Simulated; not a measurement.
**Calculated ¹³⁵Ba NMR of the central transition for BaZnCO3F2**

Cell: a Materials Project structure (computed, not necessarily an observed phase) whose atoms were relaxed with PBE, the cell held.

```cif
data_BaZnCO3F2
_symmetry_space_group_name_H-M 'P6_3/m'
_symmetry_Int_Tables_number 176
_cell_length_a 4.9202
_cell_length_b 4.9202
_cell_length_c 10.1336
_cell_angle_alpha 90.000
_cell_angle_beta 90.000
_cell_angle_gamma 120.000
loop_
_atom_site_label
_atom_site_type_symbol
_atom_site_symmetry_multiplicity
_atom_site_Wyckoff_symbol
_atom_site_fract_x
_atom_site_fract_y
_atom_site_fract_z
Ba Ba 2 b 0.0000 0.0000 0.0000
Zn Zn 2 c 0.3333 0.6667 0.2500
C C 2 d 0.6667 0.3333 0.2500
O O 6 h 0.6198 0.7231 0.7500
F F 4 f 0.6667 0.3333 0.9517
```

One atom of each set is listed.

Computed with an electronic-structure code: DFT, r2SCAN, plane waves and PAW, scalar-relativistic, 500 eV cutoff, Γ-centred 5×5×3 k-points, Fermi–Dirac smearing 0.02 eV.

¹³⁵Ba has I = 3/2 and Q = 153.0 mb (Pyykkö 2018); at 35.2 T its Larmor frequency is ν₀ = 149.9 MHz (from the bare nuclear moment; shielding lowers the observed one by a per cent or two). Only the quadrupole interaction is simulated: positions count from each site's isotropic chemical shift, and shift anisotropy, dipolar and J coupling are left out.

Simulated pattern of one Ba site (static powder, Gaussian broadening 10 kHz):

offset (kHz), height and a bar:
```
   -184.0          0 
   -174.5         23 #######
   -165.0        100 ##############################
   -155.5         71 #####################
   -145.9         51 ###############
   -136.4         42 #############
   -126.9         38 ###########
   -117.4         34 ##########
   -107.9         32 ##########
    -98.4         30 #########
    -88.9         29 #########
    -79.4         28 ########
    -69.9         27 ########
    -60.4         27 ########
    -50.9         26 ########
    -41.4         26 ########
    -31.9         25 ########
    -22.4         25 ########
    -12.9         25 ########
     -3.4         24 #######
      6.1         20 ######
     15.6         20 ######
     25.1         21 ######
     34.6         23 #######
     44.1         24 #######
     53.6         26 ########
     63.1         30 #########
     72.6         36 ###########
     82.1         50 ###############
     91.6         71 #####################
    101.1         16 #####
    110.6          0
```

Task: Which |C_Q| and η does the pattern imply?

Result: The pattern spans 262 kHz before broadening and its centre of gravity is at -50.3 kHz, which fixes P_Q; the places of the horns and steps fix η. That gives P_Q = 17.4 MHz, |C_Q| = 17.4 MHz and η = 0.00. The sign of C_Q can't be read from the pattern.

An axis of threefold or higher order runs through Ba, so V_zz lies along it and η is zero.

At this cell the principal stresses reach 5 GPa in size with r2SCAN, which can matter for small gradients. The largest force is 0.4 eV/Å, so the atoms aren't at the calculated equilibrium and relaxing them would move these values. Without spin–orbit coupling (the program notes it for Ba) the gradients can shift by some per cent, and by up to a factor of two, as the program warns.

Run time: the run behind this (16 atoms in its input) needed 38 s of wall time on one thread of Arm Neoverse V2. Command: `dft run input.yaml --threads 1 --pin off --max-ram 2560MiB --backend cpu --events-out ev --progress --plain --runs-dir out`. The host was shared, and the program was a development build.
